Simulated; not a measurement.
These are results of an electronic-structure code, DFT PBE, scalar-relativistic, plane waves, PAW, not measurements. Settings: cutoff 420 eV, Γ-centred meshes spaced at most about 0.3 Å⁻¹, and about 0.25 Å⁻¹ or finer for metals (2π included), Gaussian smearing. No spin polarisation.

Each guess is relaxed in cell and atoms at zero pressure, on a coarse mesh first where it starts far from rest and then on a converged one. The steps can't lower the symmetry of the start, but it can rise. Energies are static (0 K, no zero-point motion).

Two unrelaxed guesses for MgBe2Te3:

A.

```
Mg Be Te
1.0
     5.24622    0.00000    0.00000
    -2.62311    4.54336    0.00000
     0.00000    0.00000    6.25669
Mg Be Te
1 2 3
Direct
  0.00000 0.00000 0.50000
  0.33333 0.66667 0.23351
  0.66667 0.33333 0.76649
  0.33333 0.66667 0.72830
  0.66667 0.33333 0.27170
  0.00000 0.00000 0.00000
```

B.

```
Mg Be Te
1.0
     6.18744    0.00000    0.00000
    -3.09372    5.35848    0.00000
     0.00000    0.00000    4.23895
Mg Be Te
1 2 3
Direct
  0.00000 0.00000 0.50000
  0.33333 0.66667 0.00000
  0.66667 0.33333 0.00000
  0.50000 0.00000 0.00000
  0.00000 0.50000 0.00000
  0.50000 0.50000 0.00000
```

Problem. Do they relax into the same structure? If not, which is lower?

Solution. No. A ends lower, by 0.51 eV/atom. A: P-3m1 at 24.9 Å³/atom → P-3m1 at 25.4 Å³/atom; B: P6/mmm at 23.4 Å³/atom → P6/mmm at 30.1 Å³/atom. Counting Te atoms around Be and Mg (those within 1.25 times the shortest such distance or 1.15 times the sum of covalent radii; a plus sign parts nearer from farther groups; the shortest distance is added where it is long for a bond), the end of A has Mg 6, Be 1+3 and the end of B has Mg 12 from 4.3 Å, Be 3. End of A. Conventional cell: a = 4.170 Å, c = 10.116 Å. Mg has 6 Te at 2.90 Å; around Be lie 1 Te at 2.26 Å and 3 Te at 2.68 Å; Te on a site of symmetry 3m is surrounded by 1 Be at 2.26 Å and 3 Mg at 2.90 Å; 1 more site not described. End of B. Conventional cell: a = 8.053 Å, c = 3.215 Å. Mg has 2 Mg at 3.22 Å; around Be lie 3 Te at 2.32 Å; Te has 2 Be at 2.32 Å.

Cells without such a test can be saddle points. Shaken at random and relaxed again, the end of A falls into a cell with space group Cm (No. 8), 279 meV/atom lower and the lowest form computed, so it is a saddle point or a shallow minimum. Spin–orbit coupling, which can matter for Te, is left out. Some structure types and database cells were kept out of the candidates from the start, so a known form may be missing.
